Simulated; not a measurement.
## CuSe (NiAs-type structure)

Computed with an electronic-structure code (plane waves, PAW, 420 eV cutoff): PBE, scalar-relativistic, collinear spin, Γ-centred 10×10×6 mesh, 0.05 eV Gaussian smearing. The datasets are the program's generated set soft_2.

```xyz
4
Lattice="3.8695 0.0000 0.0000 -1.9348 3.3511 0.0000 0.0000 0.0000 5.3013" Properties=species:S:1:pos:R:3 pbc="T T T"
Cu    0.0000    0.0000    0.0000
Cu    0.0000    0.0000    2.6506
Se    0.0000    2.2341    1.3253
Se    1.9348    1.1170    3.9760
```

The structure was built from a prototype; whether the compound forms in it isn't claimed.

Magnetic state: non-magnetic, site spin moments none.

The run above is the reference. The same cell was run again with other input settings; several of them aren't fit for production, so the rows show the settings' effect and aren't properties of the material.

```tsv
keys changed	outcome	ΔE (meV/atom)	P (GPa)	gap on the mesh (eV)	cell moment (μB)	largest force component (eV/Å)	SCF iterations	rough core-seconds	new warnings
none (reference)	converged	0.0	0.0	metal	0.00	0.000	–	–	–
basis.ecutwfc: 420 → "350 eV"; hamiltonian.hubbard: {"sites": [{"species": "Cu", "l": "d", "u_eff": 6.0}], "double_counting": "fll"}; scf.mixing.preconditioner: "none"	converged	–	1.6	metal	0.00	0.000	16	30	cutoff below recommended; filled band counts differ across k points
kpoints.mp_grid.grid: [10, 10, 6] → [3, 3, 2]	converged	-20.9	-0.3	metal	0.45	0.000	16	4	–
hamiltonian.dispersion: "d3bjatm"; basis.xc_grid: 2	converged	–	-3.7	metal	0.00	0.000	17	30	–
scf.mixing.algorithm: "msr1"; scf.mixing.beta: 0.9	converged	0.0	0.0	metal	0.00	0.000	16	30	–
```

ΔE is the energy with the smearing extrapolated to zero. It is left out where the change alters the Hamiltonian or the spin treatment. The varied runs start from atomic densities (corrected by the program's trained start where that serves), with the default search for lower states unless a row changes it.

Problem. What happens with these changes: basis.xc_grid: 3; kpoints.mp_grid.grid: [10, 10, 6] → [12, 12, 8]; basis.ecutwfc: 420 → "350 eV"?

Solution. outcome converged, ΔE (meV/atom) 5.3, P (GPa) 0.1, gap on the mesh (eV) metal, cell moment (μB) 0.00, largest force component (eV/Å) 0.000, SCF iterations 17, rough core-seconds 60, new warnings cutoff below recommended.

The pair part of a dispersion correction pulls inward (a three-body part mostly pushes out), and in metals and ionic crystals with large ions it often overbinds.

2 further runs (cut off, refused for memory, with changed atoms or starts, or in doubt) are left out.

Hardware for the timed runs behind this: 2 threads of Arm Neoverse V1. The hosts were shared with other jobs. The program was a development build.
